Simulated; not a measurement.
Method: DFT PBE, scalar-relativistic, plane waves, PAW. Settings: cutoff 420 eV, Γ-centred meshes spaced at most about 0.3 Å⁻¹, and about 0.25 Å⁻¹ or finer for metals (2π included), Gaussian smearing. No spin polarisation in the final relaxations.

Temperature and zero-point effects are left out.

Compare these two cells of ZnSnN₂, each relaxed at this level.

A.

```cif
data_structure
_symmetry_space_group_name_H-M 'P4/mmm'
_symmetry_Int_Tables_number 123
_cell_length_a 4.1507
_cell_length_b 4.1507
_cell_length_c 3.1502
_cell_angle_alpha 90.000
_cell_angle_beta 90.000
_cell_angle_gamma 90.000
_cell_volume 54.27
loop_
_atom_site_label
_atom_site_type_symbol
_atom_site_symmetry_multiplicity
_atom_site_Wyckoff_symbol
_atom_site_fract_x
_atom_site_fract_y
_atom_site_fract_z
_atom_site_occupancy
Zn1 Zn 1 d 0.50000 0.50000 0.50000 1
Sn1 Sn 1 a 0.00000 0.00000 0.00000 1
N1 N 2 f 0.00000 0.50000 0.00000 1
```

B.

```cif
data_structure
_symmetry_space_group_name_H-M 'P4/mmm'
_symmetry_Int_Tables_number 123
_cell_length_a 2.9209
_cell_length_b 2.9209
_cell_length_c 5.6116
_cell_angle_alpha 90.000
_cell_angle_beta 90.000
_cell_angle_gamma 90.000
_cell_volume 47.88
loop_
_atom_site_label
_atom_site_type_symbol
_atom_site_symmetry_multiplicity
_atom_site_Wyckoff_symbol
_atom_site_fract_x
_atom_site_fract_y
_atom_site_fract_z
_atom_site_occupancy
Zn1 Zn 1 b 0.00000 0.00000 0.50000 1
Sn1 Sn 1 a 0.00000 0.00000 0.00000 1
N1 N 2 h 0.50000 0.50000 0.24029 1
```

Question: Which form is favoured at zero pressure, and by what margin per atom?

Answer: A is lower, by 187 meV/atom. A has space group P4/mmm (No. 123), 13.6 Å³/atom and no gap on its mesh; B has Zn and Sn ordered on caesium chloride sites, space group P4/mmm (No. 123), 12.0 Å³/atom and no gap. Counting N atoms around Sn and Zn (those within 1.25 times the shortest such distance or 1.15 times the sum of covalent radii; the shortest distance is added where it is long for a bond), A has Zn 8 from 2.6 Å, Sn 4 and B has Zn 8 from 2.5 Å, Sn 8. The lower one is the more open, so pressure narrows the difference. Even the lower one lies +1.14 eV/atom against the reference forms of the elements (uncorrected), so neither is stable at this level. In A, around Zn lie 8 N at 2.61 Å; Sn is surrounded by 4 N at 2.08 Å; N has 2 Sn at 2.08 Å and 4 Zn at 2.61 Å. In B, around Zn lie 8 N at 2.53 Å, 2 Sn at 2.81 Å and 4 Zn at 2.92 Å; around Sn lie 8 N at 2.47 Å, 2 Zn at 2.81 Å and 4 Sn at 2.92 Å; around N lie 4 Sn at 2.47 Å, 4 Zn at 2.53 Å, 1 N at 2.70 Å and 5 N at 2.91–2.92 Å. Both come from invented guesses. A third cell relaxed alike, in Cm, lies 0.92 eV/atom below the lower of the two; the P4/mmm cell fell into it when its atoms were moved at random.

Cells relaxed within their symmetry can be saddle points.

Cost: 3 of the runs behind this (PBE cell relaxation; inputs of 4 atoms) took 61 s to 2.7 min of wall time each, on one thread of Intel Xeon at 2.7 GHz. Launch command: `dft run input.yaml --threads 1 --pin off --max-ram 2560MiB --backend cpu --events-out ev --progress --plain --runs-dir out`. The hosts were shared, so the times are rough. The program was a development build.
